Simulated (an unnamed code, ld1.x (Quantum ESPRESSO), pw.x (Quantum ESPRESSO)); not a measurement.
## Equation-of-state test of one PAW potential (promethium (Pm))

Pm (Z = 61), PAW, made with ld1.x (Quantum ESPRESSO) 7.5 (LDA (PW92), scalar-relativistic). Core [Kr] 4d10, reference 4f4.5 5s2 5p6 5d0.5 6s2 6p0. Waves: 5s (bound): rcut 1.85, rcutus 2.50 bohr; 6s (bound): rcut 1.85, rcutus 2.50 bohr; 5p (bound): rcut 2.35, rcutus 2.60 bohr; 6p (bound, empty): rcut 2.35, rcutus 2.60 bohr; 5d (bound): rcut 3.45, rcutus 3.75 bohr; 5d channel at 1.05 Ry: rcut 3.45, rcutus 3.75 bohr; 4f (bound): rcut 1.40, rcutus 1.95 bohr; 4f channel at 1.95 Ry: rcut 1.40, rcutus 1.95 bohr. Local part: all-electron potential smoothed inside 2.65 bohr (lloc = -2). Core correction: a·sin(br)/r model core, default radius (core density twice the valence density). Augmentation charge: BG, radius 1.55 bohr.

Crystal test: sc Pm in pw.x 7.5, no spin, 13³ k-points, Fermi–Dirac smearing 0.01 Ry, cutoffs 70/560 Ry. The lattice is a test structure that the element need not adopt, and mesh and smearing are coarse. Spin polarisation and strong correlation are left out, which matters for this element.

pw.x input:

```
&control
  calculation='scf', prefix='x', pseudo_dir='./', outdir='./tmp', tstress=.true., disk_io='none'
/
&system
  ibrav=0, nat=1, ntyp=1, ecutwfc=70, ecutrho=560, nbnd=15,
  occupations='smearing', smearing='fd', degauss=0.01
/
&electrons
  conv_thr=1e-09, mixing_beta=0.4, electron_maxstep=70
/
ATOMIC_SPECIES
Pm 1.0 Pm.UPF
CELL_PARAMETERS angstrom
  2.51658309 0.00000000 0.00000000
  0.00000000 2.51658309 0.00000000
  0.00000000 0.00000000 2.51658309
ATOMIC_POSITIONS crystal
Pm 0.0000 0.0000 0.0000
K_POINTS automatic
13 13 13 0 0 0
```

```bash
pw.x < Pm.scf.in > Pm.scf.out
```

**Question.** How does the run end?

**Answer.** Failed (c_bands: too many bands are not converged). The largest radius (3.75 bohr) exceeds half the bond length (2.38 bohr), so the spheres overlap, which is one possible source of error among others. Atomic configuration tests: test run stopped at test 1 of 9 (negative rho). The log shows:

```
Message from routine setup:
     using ibrav=0 with symmetry is DISCOURAGED, use correct ibrav instead
     lattice parameter (alat)  =       4.7557  a.u.
     unit-cell volume          =     107.5550 (a.u.)^3
     number of electrons       =        15.00
     number of Kohn-Sham states=           15
     kinetic-energy cutoff     =      70.0000  Ry
     charge density cutoff     =     560.0000  Ry
     scf convergence threshold =      1.0E-09
     Exchange-correlation= SLA  PW   NOGX NOGC
     number of k points=    84  Fermi-Dirac smearing, width (Ry)=  0.0100
     iteration #  1     ecut=    70.00 Ry     beta= 0.40
     c_bands:  5 eigenvalues not converged
     c_bands:  5 eigenvalues not converged
     c_bands:  5 eigenvalues not converged
     c_bands:  5 eigenvalues not converged
     [... 75 repeated lines left out ...]
     negative rho (up, down):  1.637E+03 0.000E+00
     total energy              = -151599.42233205 Ry
     estimated scf accuracy    <  594481.64630985 Ry
     iteration #  2     ecut=    70.00 Ry     beta= 0.40
     [... 1 repeated lines left out ...]
     Error in routine c_bands (1):
     too many bands are not converged
```
